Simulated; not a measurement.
# Is this ZrTi2N3 structure a true minimum?

The cell was found from a structure generator's guess, not taken from experiment.

These are results of DFT PBE, scalar-relativistic, plane waves, PAW, not measurements. Settings: cutoff 420 eV, Γ-centred mesh 12×12×6 on the computed 6-atom cell, Gaussian smearing of 0.10 eV; no spin polarisation.

The cell below (6 atoms, space group P-3m1 (No. 164)) is relaxed within its symmetry.

```
Zr Ti N
1.0
     3.09160    0.00000    0.00000
    -1.54580    2.67740    0.00000
     0.00000    0.00000    7.56348
Zr Ti N
1 2 3
Direct
  0.00000 0.00000 0.00000
  0.33333 0.66667 0.65861
  0.66667 0.33333 0.34139
  0.66667 0.33333 0.81716
  0.00000 0.00000 0.50000
  0.33333 0.66667 0.18284
```

For the test a repeat of it with 12 atoms (edges 3.09, 5.35, 7.56 Å) was strained at random (σ = 1.5 % a component), the atoms were moved at random (σ = 0.05 Å), and all was relaxed again on a coarse 8×4×4 mesh (in the run’s order of axes) with 0.20 eV smearing, with no symmetry imposed.

Problem. What happens?

Solution. It returns, within 1 meV/atom of the unmoved cell on that mesh and with the same symmetry when read at 0.1 Å. No instability shows in this cell; modes of other wave vectors, which need another repeat, aren't tested.

Wall times, where recorded: PBE single point (12 atoms), 21 s; PBE cell relaxation (2 runs, 6 to 12 atoms), 90 s to 6.4 min each. They ran on one thread of Intel Xeon Platinum 8375C (Ice Lake). The times give a sense of scale, and aren't a controlled comparison. The hosts were shared, so the times are rough. The program was a development build.
